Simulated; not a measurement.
CdBr$_{2}$, a known structure type with other elements, at an estimated volume

```yaml
crystal:
  lattice:
    - [5.77649, 3.26636, 0.08879]
    - [-1.98188, 3.36402, -0.01662]
    - [2.00854, 1.10649, 6.33711]
  atoms:
    - { symbol: Cd, position: [0.99541, 0.01154, 0.99023] }
    - { symbol: Cd, position: [0.52988, 0.49528, 0.99752] }
    - { symbol: Br, position: [0.25563, 0.51825, 0.73347] }
    - { symbol: Br, position: [0.73236, 0.01519, 0.76168] }
    - { symbol: Br, position: [0.24035, 0.00471, 0.26885] }
    - { symbol: Br, position: [0.74320, 0.50838, 0.26506] }
```

The numbers come from plane-wave PAW DFT: r2SCAN, no spin polarisation, 500 eV, 3×5×3 Γ-centred k points, cold occupations (width 0.088 eV). Nothing was relaxed.

- Electronic structure: The gap on the k mesh is 3.21 eV; the mesh may miss the band edges, so the true gap of this level can be smaller.
- Band edges: Within 0.7 eV of the edges, the states project mainly on Br p (96 %) below the gap and on Cd s (60 %) and Br p (26 %) above it.
- Formation energy: -0.98 eV an atom against the elements' usual phases (free molecules for gases, crystals otherwise, with no correction for O₂ or N₂), so it is bound against them; other compounds may still compete. Relaxing would lower it.
- Contacts: Cd–Br at 2.52 Å: least valence density 0.45 e/Å³ and ELF 0.21 there. Both are smooth PAW fields, read partly inside the augmentation spheres.
- Stress: The pressure is 3.0 GPa (compression positive), so with the atoms held at these fractions the cell would first expand; the forces are large, so a full relaxation may end otherwise. The principal stresses 1.4, 3.5, 4.1 GPa differ, so its shape would change too.

Origin: a known structure type with other elements, at an estimated volume, so it need not be a known compound. Caveats: an odd or shifted mesh can miss the band edges, so this level's true gap may be smaller; atoms or cell far from equilibrium.

The run behind this (6 atoms in its input) needed 17 s (wall time) on one thread (processor not recorded). The program was a development build.
